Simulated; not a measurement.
input.yaml

```yaml
crystal:
  lattice:
    - [4.0280074749, 0.0, 0.0]
    - [-2.0140037374, 3.4883567999, 0.0]
    - [0.0, 0.0, 2.5317456199]
  atoms:
    - { symbol: Fe, position: [0.0, 0.0, 0.0] }
    - { symbol: Fe, position: [0.3333333333, 0.6666666667, 0.5] }
    - { symbol: Fe, position: [0.6666666667, 0.3333333333, 0.5] }
hamiltonian:
  xc: revpbe
  pseudopotentials:
    kind: paw
    paw:
      Fe: "pseudopotentials/Fe.paw"
basis:
  ecutwfc: 420
  fft_grid_basis: typed
kpoints:
  mp_grid: { grid: [11, 11, 14], shift: [0, 0, 0] }
magnetization:
  spin_polarized: false
scf:
  occupations: { method: fermi_dirac, width: 0.1 }
  lower_state_search: "off"
output:
  stress: true
```

and its output:

```
Engine: dft, aarch64-unknown-linux-gnu
Pseudopotentials: kind: paw
Pseudopotential: Fe, paw, valence charge 16, recommended cutoff 420 eV (normal) 
Functional definition: revPBE
  parameter kappa = 1.245
  parameter beta = 0.06672455060314922
  exchange = pbe_x(kappa = kappa, mu = beta*pi^2/3)
  correlation = pbe_c(beta = beta)
Crystal: 3 atoms, lattice volume = 35.574 Å³
Basis set: ecut = 420 eV, 693 PW (Γ)
Bands: 29, of which v1, the nominal top of the filled ones, is band 24 counted from 1 (23 counted from 0)
Symmetry: 24 space group operations
Space group: P6/mmm (ITA 191), of the structure as read, at distance tolerance 3.3e-5 Å
k-points: 128 of 1694
Non-local potential: Fe, projectors of the file, l = 0: 3, l = 1: 2, l = 2: 3, l = 3: 1
PAW form: soft (Blöchl's): semilocal exchange-correlation on the pseudo side does not see the compensation charge
PAW frozen core: Fe, regenerated for the run's functional, and the local potential with it (the file was generated under x = pbe(κ = 0.804, μ = 0.2195149727645171), c = pbe(β = 0.06672455060314922))
PAW one-centre angular grid: Fe, 590 points (default); XC on 64 Gauss nodes
Initial density: superposition of atomic densities (neutral atoms: chi_scale 0, normalization atom), corrected by the library's trained network
Initial wavefunctions: pseudopotential atomic-orbital guess
Functional: x = revpbe(κ = 1.245, μ = 0.2195149727645171), c = pbe(β = 0.06672455060314922)
SCF iter   1: F=—  HF=-13450.558419 eV  |F-HF|=—  |Δ(HF+E_count)|=         —  Δρ=1.16e-2  dr2=2.75e-2  ethr=1.77e-3  ⟨swp⟩=5.3  Hψ=26520  notcnv=0  defer=92
automatic band count: the SCF goes on with 34 bands, as 29 were too few: the levels above may hold too much charge
SCF iter   2: F=—  HF=-13450.556997 eV  |F-HF|=—  |Δ(HF+E_count)|=   1.42e-3  Δρ=6.63e-3  dr2=1.76e-2  ethr=5.73e-5  ⟨swp⟩=1.1  Hψ=5391  notcnv=0  defer=108
SCF iter   3: F=—  HF=-13450.556985 eV  |F-HF|=—  |Δ(HF+E_count)|=   1.29e-5  Δρ=3.05e-3  dr2=3.86e-3  ethr=3.66e-5  ⟨swp⟩=1.0  Hψ=4230  notcnv=0  defer=108
SCF iter   4: F=—  HF=-13450.556977 eV  |F-HF|=—  |Δ(HF+E_count)|=   7.49e-6  Δρ=5.63e-4  dr2=6.16e-5  ethr=8.04e-6  ⟨swp⟩=1.0  Hψ=4230  notcnv=0  defer=108
SCF iter   5: F=—  HF=-13450.556963 eV  |F-HF|=—  |Δ(HF+E_count)|=   1.37e-5  Δρ=8.32e-5  dr2=6.66e-7  ethr=1.28e-7  ⟨swp⟩=2.6  Hψ=6546  notcnv=0  defer=108
SCF iter   6: F=-13450.556963 eV  HF=-13450.556964 eV  |F-HF|=5.12e-8  |Δ(HF+E_count)|=   1.65e-7  Δρ=2.00e-5  dr2=6.22e-8  ethr=2.08e-10  ⟨swp⟩=5.1  Hψ=16037  notcnv=0
SCF 1 converged in 6 iterations: F = -13450.556963 eV  dr2 = 6.22e-8
SCF converged after 6 iterations
Free energy (F): -13450.556963 eV
Harris-Foulkes:  -13450.556964 eV  (|F-HF|=5.12e-8)
Internal energy: -13450.344599 eV  (E = F + TS)
E sigma→0 (E₀):  -13450.450781 eV
Entropy (-TS):   -0.212365 eV (-70.788 meV/atom)
Fermi energy:    17.724542 eV
--- Per-component energies (eV) ---
  E_band       = -681.732212
  E_kinetic    = 1050.954849
  E_local      = -6365.479805  (includes V_loc(G=0)·N_el)
  E_nonlocal   = 644.800644
  E_hartree    = 2664.900198
  E_xc         = -353.313402
  E_vxc        = -454.493054  (∫ρ·V_xc dr)
  E_paw        = -4102.956314  (= ΣΔE_a)
  E_vpaw       = -887.339508  (= ΣTr[D̂ρ^β])
  E_aug_tail   = 0.002634  (compensation charges beyond the density's cutoff)
  E_ewald      = -6989.150454
  E_core_change = -0.102948  (= ΣΔE_core)
  E_smearing   = -0.212365  (= −TS)
  E_closure    = -0.000000  (closes the sum)
  Σ components = -13450.556963   (vs F -13450.556963, Δ=0.00e0)
--- Stress (GPa, compression-positive) ---
      -23.370363      -0.000000       0.000000
       -0.000000     -23.370363       0.000000
        0.000000       0.000000     -21.420696
  P = ⅓ Tr σ = -22.7205 GPa (-227.205 kbar)
```

The revPBE equation of state behind this (3 atoms in its input) took 3.4 s (wall time) on 2 threads (processor not recorded). The program was a development build.
